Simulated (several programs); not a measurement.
## What each method gives for GaSb (honeycomb monolayer)

A free-standing honeycomb monolayer of GaSb, relaxed with r2SCAN in the unnamed code, was computed with several methods. In-plane lattice: a = 4.326 Å, b = 4.326 Å, γ = 120.0°; thickness between the outer nuclei 0.65 Å. Ga has 3 Sb at 2.58 Å; Sb has 3 Ga at 2.58 Å. No spin polarisation. The prototype was imposed, so other structures may be more stable.

```
CELL_PARAMETERS angstrom
4.32610 0.00000 0.00000
-2.16305 3.74651 0.00000
0.00000 0.00000 24.60000
ATOMIC_POSITIONS crystal
Ga 0.33333 0.66667 0.32022
Sb 0.66667 0.33333 0.34645
```
Periodic in the plane only; c spans the vacuum.

Gaps and times are for a single point on this cell. Times are rough, from shared hosts (AMD EPYC 7R13 Processor; Arm Neoverse V2; NVIDIA H100 80GB HBM3). A dagger marks a closed or tiny gap in a crystal that DFT finds insulating: a failure of the method or a wrong SCF state. PM6 (MOPAC), PM7 (MOPAC), GFN1-xTB (tblite), GFN2-xTB (tblite) treat a cluster of cells at its zone centre, which samples few k points: where these miss a band edge, the gap comes out too large for that reason alone. Gaps from k meshes are read at a limited set of points (mesh, symmetry points, PBE's band edges), so each method's own least gap may be somewhat smaller. xTB and the PM methods were fitted mostly to molecules, and can miss a solid's gap by electronvolts. Minimal bases can be far off for gaps. Times of the plane-wave ladder aren't listed, since it ran on unlike processors and cards. GLLB-SC's gap includes the derivative discontinuity. d marks a direct gap, i an indirect one (no mark: not told apart), a dash a value that wasn't computed or didn't pass its checks.

| method | kind | gap (eV) | atoms computed | processor time |
| --- | --- | --- | --- | --- |
| PM6 (MOPAC) | semi-empirical | 5.65 | cluster | – |
| PM7 (MOPAC) | semi-empirical | 4.90 | cluster | – |
| GFN1-xTB (tblite) | tight binding | 0.01† | cluster | – |
| GFN2-xTB (tblite) | tight binding | 1.23 | cluster | – |
| light PBE (260 eV and a coarse mesh) | light plane-wave | 0.88 i | 2 | 3.4 s |
| PBE/single zeta (GPAW) | small basis | 0.53 i | 2 | – |
| LDA | semilocal | 0.76 i | 2 | – |
| PBE+SOC | semilocal | 0.78 d | 2 | – |
| PBE | semilocal | 0.92 i | 2 | – |
| HSE06 | hybrid | 1.60 i | 2 | – |
| PBE0 | hybrid | 2.20 i | 2 | – |
| HSE06+SOC | hybrid | 1.51 d | 2 | – |
| r2SCANh | hybrid | 1.76 i | 2 | – |
| r2SCAN | semilocal | 1.32 i | 2 | – |
| r2SCAN0 | hybrid | 2.44 i | 2 | – |
| GLLB-SC (GPAW) | model potential | 1.66 | 2 | – |

Against HSE06 (1.60 eV) and with closed or daggered gaps left aside, the nearest gap at the points sampled is that of GLLB-SC (GPAW) (+0.06 eV) and the farthest that of PM6 (MOPAC) (+4.05 eV). HSE06 is only a yardstick of convenience, and nearness to it can be luck.

Only the rows marked +SOC include spin-orbit coupling.
